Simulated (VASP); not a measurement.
Crystal: AlCl.

```
CELL_PARAMETERS angstrom
0.00000 2.84863 2.84863
2.84863 0.00000 2.84863
2.84863 2.84863 0.00000
ATOMIC_POSITIONS crystal
Al 0.50000 0.50000 0.50000
Cl 0.00000 0.00000 0.00000
```

The cell was built by a generator and needn't be a form met in nature.

```yaml
Program: VASP 6.6.1
Task: relaxation of cell and atoms
Functional: PBE
Dispersion: rVV10
Potentials_or_basis: VASP PAW PBE potentials, release 64 (Al, Cl)
Cutoff: 600 eV
k_mesh: 8 × 8 × 8
Occupations: fermi-dirac, width 0.05 eV
Spin: no spin polarisation
```

At the start: pressure 4.9 GPa; volume 23.12 Å³/atom.

**Question.** How do energy, volume and symmetry change on relaxing?

**Answer.** Over 4 steps the energy falls by 57.0 meV/atom and the volume is 27.37 Å³/atom (+18.4 %); space group Fm-3m (No. 225, to 0.05 Å).

The path:
| step | energy change (eV) | largest force (eV/Å) | pressure (GPa) | volume (Å³) |
| --- | --- | --- | --- | --- |
| 1 | 0.0000 | 0.0000 | 4.91 | 46.23 |
| 2 | -0.0958 | 0.0000 | 1.58 | 51.14 |
| 3 | -0.1133 | 0.0000 | -0.28 | 55.45 |
| 4 | -0.1139 | 0.0000 | 0.01 | 54.74 |

Final structure:
```cif
data_structure
_symmetry_space_group_name_H-M 'P 1'
_symmetry_Int_Tables_number 1
_cell_length_a 4.2620
_cell_length_b 4.2620
_cell_length_c 4.2620
_cell_angle_alpha 60.000
_cell_angle_beta 60.000
_cell_angle_gamma 60.000
_cell_volume 54.74
loop_
_atom_site_label
_atom_site_type_symbol
_atom_site_fract_x
_atom_site_fract_y
_atom_site_fract_z
_atom_site_occupancy
Al1 Al 0.50000 0.50000 0.50000 1
Cl1 Cl 0.00000 0.00000 0.00000 1
```

Caveat: the volume moved by over 15 % at a fixed basis, so the end points are rough.

Timing: the VASP run behind this (2 atoms in its input) took 3.2 min on one MPI rank of Intel Xeon Platinum 8488C (Sapphire Rapids). Launch command: `mpirun -np 1 vasp_std > vasp.out`. The host was shared with other jobs.
